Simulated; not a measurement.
input.yaml

```yaml
crystal:
  lattice:
    - [-4.0523928397, 4.0085562929, 1.6386649734]
    - [4.0085562929, -4.0523928397, 1.6386649734]
    - [2.2185576014, 2.2185576014, -1.7189516891]
  atoms:
    - { symbol: Tl, position: [0.9986007139, 0.0013992861, 0.0] }
    - { symbol: Tl, position: [0.7513992861, 0.2486007139, 0.5] }
hamiltonian:
  xc: pbe
  pseudopotentials:
    kind: paw
    paw:
      Tl: "pseudopotentials/Tl.paw"
basis:
  ecutwfc: 420
  fft_grid_basis: typed
kpoints:
  mp_grid: { grid: [18, 18, 16], shift: [0, 0, 0] }
magnetization:
  spin_polarized: false
scf:
  occupations: { method: fermi_dirac, width: 0.1 }
output:
  stress: true
```

Output

```
Engine: dft, x86_64-unknown-linux-gnu
Pseudopotentials: kind: paw
Pseudopotential: Tl, paw, valence charge 13, recommended cutoff 420 eV (normal) 
Functional definition: PBE
  parameter kappa = 0.804
  parameter beta = 0.06672455060314922
  exchange = pbe_x(kappa = kappa, mu = beta*pi^2/3)
  correlation = pbe_c(beta = beta)
Crystal: 2 atoms, lattice volume = 58.003 Å³
Basis set: ecut = 420 eV, 1129 PW (Γ)
Bands: 17, of which v1, the nominal top of the filled ones, is band 13 counted from 1 (12 counted from 0)
Symmetry: 4 space group operations
Space group: C2/c (ITA 15), of the structure as read, at distance tolerance 3.9e-5 Å
k-points: 1379 of 5184
Non-local potential: Tl, projectors of the file, l = 0: 2, l = 1: 2, l = 2: 2, l = 3: 1
PAW form: soft (Blöchl's): semilocal exchange-correlation on the pseudo side does not see the compensation charge
PAW one-centre angular grid: Tl, 590 points (default); XC on 64 Gauss nodes
Initial density: superposition of atomic densities (neutral atoms: chi_scale 0, normalization atom), corrected by the library's trained network
Initial wavefunctions: pseudopotential atomic-orbital guess
Functional: x = pbe(κ = 0.804, μ = 0.2195149727645171), c = pbe(β = 0.06672455060314922)
SCF iter   1: F=—  HF=-22888.229550 eV  |F-HF|=—  |Δ(HF+E_count)|=         —  Δρ=7.42e-4  dr2=3.57e-4  ethr=1.77e-3  ⟨swp⟩=5.8  Hψ=114733  notcnv=0
SCF iter   2: F=—  HF=-22888.227762 eV  |F-HF|=—  |Δ(HF+E_count)|=   1.79e-3  Δρ=4.20e-4  dr2=9.89e-5  ethr=1.37e-6  ⟨swp⟩=2.1  Hψ=49053  notcnv=0
SCF iter   3: F=—  HF=-22888.227796 eV  |F-HF|=—  |Δ(HF+E_count)|=   3.36e-5  Δρ=1.63e-4  dr2=1.84e-5  ethr=3.80e-7  ⟨swp⟩=2.4  Hψ=37478  notcnv=0
SCF iter   4: F=—  HF=-22888.227801 eV  |F-HF|=—  |Δ(HF+E_count)|=   5.23e-6  Δρ=3.33e-5  dr2=9.65e-7  ethr=7.09e-8  ⟨swp⟩=2.6  Hψ=36851  notcnv=0
iter 5 did not close the SCF: its close was put off for the readings that it lacked (scf_convergence_deferred on its scf_iter line)
SCF iter   5: F=-22888.227801 eV  HF=-22888.227801 eV  |F-HF|=2.33e-8  |Δ(HF+E_count)|=   2.39e-7  Δρ=8.61e-6  dr2=9.42e-8  ethr=3.71e-9  ⟨swp⟩=2.2  Hψ=29290  notcnv=0
SCF iter   6: F=-22888.227801 eV  HF=-22888.227801 eV  |F-HF|=1.73e-9  |Δ(HF+E_count)|=   6.30e-9  Δρ=2.51e-6  dr2=6.43e-9  ethr=3.62e-10  ⟨swp⟩=2.7  Hψ=78280  notcnv=0
SCF 1 converged in 6 iterations: F = -22888.227801 eV  dr2 = 6.43e-9
SCF converged after 6 iterations
Free energy (F): -22888.227801 eV
Harris-Foulkes:  -22888.227801 eV  (|F-HF|=1.73e-9)
Internal energy: -22888.191006 eV  (E = F + TS)
E sigma→0 (E₀):  -22888.209403 eV
Entropy (-TS):   -0.036795 eV (-18.398 meV/atom)
Fermi energy:    10.214557 eV
--- Per-component energies (eV) ---
  E_band       = 10.781535
  E_kinetic    = 667.793699
  E_local      = -1769.975582  (includes V_loc(G=0)·N_el)
  E_nonlocal   = 634.246696
  E_hartree    = 654.470340
  E_xc         = -461.676100
  E_vxc        = -284.609184  (∫ρ·V_xc dr)
  E_paw        = -20328.390535  (= ΣΔE_a)
  E_vpaw       = -545.612702  (= ΣTr[D̂ρ^β])
  E_aug_tail   = 0.000067  (compensation charges beyond the density's cutoff)
  E_ewald      = -2284.659591
  E_smearing   = -0.036795  (= −TS)
  E_closure    = -0.000000  (closes the sum)
  Σ components = -22888.227801   (vs F -22888.227801, Δ=0.00e0)
--- Stress (GPa, compression-positive) ---
        2.570644      -0.092866       0.103148
       -0.092866       2.570644       0.103148
        0.103148       0.103148       2.956969
  P = ⅓ Tr σ = 2.6994 GPa (26.994 kbar)
```

The PBE equation of state behind this (2 atoms in its input) took 1.8 min (wall time) on one thread (processor not recorded). The program was a development build.
